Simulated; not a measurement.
Start of a relaxation of SnGe5Te6:

```
CELL_PARAMETERS angstrom
4.27683 0.00000 0.00000
-2.13842 3.70384 0.00000
0.00000 0.00000 20.95211
ATOMIC_POSITIONS crystal
Sn 0.00000 0.00000 0.00000
Ge 0.33333 0.66667 0.83333
Ge 0.66667 0.33333 0.66667
Ge 0.00000 0.00000 0.50000
Ge 0.33333 0.66667 0.33333
Ge 0.66667 0.33333 0.16667
Te 0.66667 0.33333 0.91667
Te 0.00000 0.00000 0.75000
Te 0.33333 0.66667 0.58333
Te 0.66667 0.33333 0.41667
Te 0.00000 0.00000 0.25000
Te 0.33333 0.66667 0.08333
```

Theory: DFT PBE, scalar-relativistic, plane waves, PAW. Cutoff 420 eV, Gaussian smearing, Γ-centred meshes. Cell and atoms relax first on a coarse mesh and then on a converged one. In between, the cell is made exact in the group found at 0.06 Å. The steps can't lower the symmetry of their start. No spin polarisation.

A guess keeps its type if space group and coordination stay and the shape of the cell changes little (axis ratios within about 15 %, angles within 6°); the volume may change.

Question: Will the relaxed cell still be of the starting type?

Answer: It keeps its type. The symmetry stays P-3m1 (No. 164). The volume per atom grows by 1.5 %, from 27.7 to 28.1 Å³. The shortest distance goes from 3.02 Å (Ge–Te and Sn–Te) to 3.01 Å (Ge–Te). The ratio c/a of the conventional cell changes by a factor of 1.00. Counting neighbours within 15 % of an atom's shortest distance, the start has Ge 6, Sn 6, Te 6 and the end Ge 6, Sn 6, Te 6.

The last run used a 12×12×2 mesh (in the run's order of axes) for its 12-atom cell and Gaussian smearing of 0.01 eV. Spin–orbit coupling, which can matter for Te, is left out. Symmetry constrained the relaxation, so the result can be a saddle point.

Wall-clock times with 12 atoms in the input, where recorded: PBE single point, 30 s; PBE cell relaxation (2 runs), 2.7 to 12 min each. They ran on one thread of Intel Xeon at 2.5 GHz (Skylake/Cascade Lake). Launch command: `dft run input.yaml --threads 1 --pin off --max-ram 2560MiB --backend cpu --events-out ev --progress --plain --runs-dir out`. This isn't a like-for-like benchmark. The hosts were shared, and the program was a development build.
